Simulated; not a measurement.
**Kick test of a cell of Mg2ZnS3**

The structure comes from a generated guess, relaxed at this level; another structure or a mixture of phases may lie lower.

Method: DFT PBE, scalar-relativistic, plane waves, PAW. Cutoff 420 eV; k points 6×6×4 on the computed 12-atom cell (Γ-centred); Gaussian smearing, width 0.02 eV; no spin polarisation.

The cell below (12 atoms, space group P31m (No. 157)) is relaxed within its symmetry.

```
Mg Zn S
1.0
     6.89497    0.00000    0.00000
    -3.44748    5.97122    0.00000
     0.00000    0.00000    6.44911
Mg Zn S
4 2 6
Cartesian
  1.1611 2.0111 0.0179
  -2.2864 3.9601 0.0179
  4.5727 0.0000 0.0179
  0.0000 0.0000 3.2517
  3.4475 1.9904 3.2546
  0.0000 3.9808 3.2546
  1.1867 2.0555 2.4935
  -2.2607 3.9157 2.4935
  4.5215 0.0000 2.4935
  3.4475 1.9904 5.6175
  0.0000 3.9808 5.6175
  0.0000 0.0000 5.7146
```

For the test it was strained at random (σ = 1.5 % a component), the atoms were moved at random (σ = 0.05 Å), and all was relaxed again on a coarse 2×3×3 mesh (in the run’s order of axes) with 0.10 eV smearing, with no symmetry imposed.

Question: What happens?

Answer: It returns, within 1 meV/atom of the unmoved cell on that mesh and with the same symmetry when read at 0.1 Å. So it is stable against the distortions that fit this cell and that this random move excites. Modes that don't fit the cell aren't tested.

Wall-clock times with 12 atoms in the input, where recorded: PBE single point, 9.2 s; PBE cell relaxation (2 runs), 93 s to 1.7 min each. They ran on one thread of Arm Neoverse V1. Launch command: `dft run input.yaml --threads 1 --pin off --max-ram 2560MiB --backend cpu --events-out ev --progress --plain --runs-dir out`. This isn't a like-for-like benchmark. The hosts were shared, so the times are rough. The program was a development build.
